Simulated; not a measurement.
Energy ranking of Cd2HgO3 structures

Computed with an electronic-structure code, DFT PBE, scalar-relativistic, plane waves, PAW. Settings: cutoff 420 eV, Γ-centred meshes spaced at most about 0.3 Å⁻¹, and about 0.25 Å⁻¹ or finer for metals (2π included), Gaussian smearing. No spin polarisation.

Formation energies are uncorrected and refer to the elements' standard structures at the same level (O₂ as a molecule). The references include crystalline Hg.

These are static total energies at zero pressure. Only the structures computed here compete, so a lower one can exist. The k mesh leaves some 4 meV/atom of noise in the energy of each metallic cell. Spin–orbit coupling, which can matter for Hg, is left out.

Invented guesses were relaxed alike, and ends that match in structure were merged. ΔE counts from the first row. Coordination counts O atoms around Cd and Hg (those within 1.25 times the shortest such distance or 1.15 times the sum of covalent radii; the shortest distance is added where it is long for a bond). The ends were matched against large subsets of the Crystallography Open Database and the Materials Project, so a missing match doesn't prove that a structure is unreported.

```json
{"#": "1", "reached from": "a relaxed cell, shaken at random and relaxed again", "type and space group": "C2/m (No. 12)", "atoms": "6", "Å³/atom": "15.8", "coordination": "Cd 6, Hg 2", "ΔE (meV/atom)": "0", "gap on mesh (eV)": "0.00", "in databases": "no match", "checks": "no imaginary mode at Γ (other wave vectors untested)"}
{"#": "2", "reached from": "Cd and Hg ordered on rock salt sites", "type and space group": "P-3m1 (No. 164)", "atoms": "6", "Å³/atom": "14.0", "coordination": "Cd 6, Hg 6 from 2.5 Å", "ΔE (meV/atom)": "89", "gap on mesh (eV)": "0.00", "in databases": "no match", "checks": "-"}
{"#": "3", "reached from": "Cd and Hg ordered on rock salt sites", "type and space group": "I4/mmm (No. 139)", "atoms": "6", "Å³/atom": "14.0", "coordination": "Cd 6, Hg 6 from 2.4 Å", "ΔE (meV/atom)": "90", "gap on mesh (eV)": "0.00", "in databases": "no match", "checks": "-"}
```

The lowest: Space group C2/m (No. 12), monoclinic, a = 6.036 Å, b = 3.482 Å, c = 9.241 Å, β = 103.1°. Cd is surrounded by 6 O at 2.32–2.42 Å; Hg has 2 O at 2.00 Å; O on a site of symmetry m is surrounded by 1 Hg at 2.00 Å and 3 Cd at 2.32–2.33 Å; around O on a site of symmetry 2/m lie 6 Cd at 2.41–2.42 Å. Its energy over the elements is −0.80 eV/atom. Whether it is stable depends on the other phases of the system, which aren't compared here. An observed structure of this formula, if there is one, may be missing.

```cif
data_structure
_symmetry_space_group_name_H-M 'C2/m'
_symmetry_Int_Tables_number 12
_cell_length_a 6.0356
_cell_length_b 3.4818
_cell_length_c 9.2411
_cell_angle_alpha 90.000
_cell_angle_beta 103.093
_cell_angle_gamma 90.000
_cell_volume 189.15
loop_
_atom_site_label
_atom_site_type_symbol
_atom_site_symmetry_multiplicity
_atom_site_Wyckoff_symbol
_atom_site_fract_x
_atom_site_fract_y
_atom_site_fract_z
_atom_site_occupancy
Cd1 Cd 4 i 0.71797 0.00000 0.14877 1
Hg1 Hg 2 d 0.00000 0.50000 0.50000 1
O1 O 4 i 0.92954 0.50000 0.27837 1
O2 O 2 a 0.00000 0.00000 0.00000 1
```

The second: Space group P-3m1 (No. 164), trigonal, a = 3.404 Å, c = 8.374 Å. Cd has 6 O at 2.37–2.39 Å; Hg is surrounded by 6 O at 2.47 Å; O on a site of symmetry 3m has 3 Cd at 2.37 Å and 3 Hg at 2.47 Å; O on a site of symmetry -3m is surrounded by 6 Cd at 2.39 Å. Counting O atoms around Cd and Hg, the first has Cd 6, Hg 2 and the second has Cd 6, Hg 6 from 2.5 Å. Shaken at random and relaxed again, row 2 falls into row 1, 89 meV/atom lower, so it is a saddle point or a shallow minimum. Cells without such a test can be saddle points. Some types were kept out of the candidates beforehand, so the set may lack a known form.
